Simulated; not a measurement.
**ZrO₂ under strain — quadrupolar parameters**

The cell is an entry of the Crystallography Open Database (COD), relaxed with PBE at fixed cell and then changed (z compressed by 1 %, ions relaxed).

```
CELL_PARAMETERS angstrom
5.26000 0.00000 0.00000
0.00000 5.06800 0.00000
0.00000 0.00000 5.02623
ATOMIC_POSITIONS crystal
Zr 0.96898 0.73265 0.75519
Zr 0.03102 0.26735 0.25519
Zr 0.46898 0.26735 0.75519
Zr 0.53102 0.73265 0.25519
O 0.62906 0.92586 0.88607
O 0.37094 0.07414 0.38607
O 0.12906 0.07414 0.88607
O 0.87094 0.92586 0.38607
O 0.76560 0.45985 0.00274
O 0.23440 0.54015 0.50274
O 0.26560 0.54015 0.00274
O 0.73440 0.45985 0.50274
```

Sites (sets of like atoms) are named by element and the number of their first atom in this list.

All values are calculated (DFT, PBE, plane waves and PAW, scalar-relativistic, 420 eV cutoff, Γ-centred 6×6×6 k-points, Fermi–Dirac smearing 0.02 eV), not measured.

Conventions: |V_zz| ≥ |V_yy| ≥ |V_xx|, η = (V_xx − V_yy)/V_zz, C_Q = eQV_zz/h.

91Zr: I = 5/2, Q = -176.0 mb; ¹⁷O: I = 5/2, Q = -25.58 mb. Quadrupole moments are those of Pyykkö's year-2017 table.

| site | atoms (order as listed) | first shell | V_xx, V_yy, V_zz (10²¹ V/m²) | η | C_Q (MHz) |
| --- | --- | --- | --- | --- | --- |
| Zr | 1, 2, 3, 4 | 7 O at 2.03–2.25 Å | -0.87, -4.01, 4.88 | 0.64 | -20.8 |
| O5 | 5, 6, 7, 8 | 3 Zr at 2.03–2.16 Å; also 1 Zr at 3.30 Å | 0.44, 2.03, -2.47 | 0.65 | 1.53 |
| O9 | 9, 10, 11, 12 | 4 Zr at 2.12–2.25 Å | -0.64, -1.57, 2.21 | 0.42 | -1.37 |

Without spin–orbit coupling (the program notes it for Zr) the gradients can shift by some per cent, and by up to a factor of two, as the program warns. At this changed cell the PBE pressure is 8 GPa.

The relaxation (6 steps) took 16 s of wall time (59 s of CPU time) and 0.89 GiB at its peak, on 4 threads of AMD EPYC 9R45 (Zen 5) (x86_64; 16 cores open to the job, memory cap 8.0 GiB, no GPU), a shared host with a load of 0.2 a core.
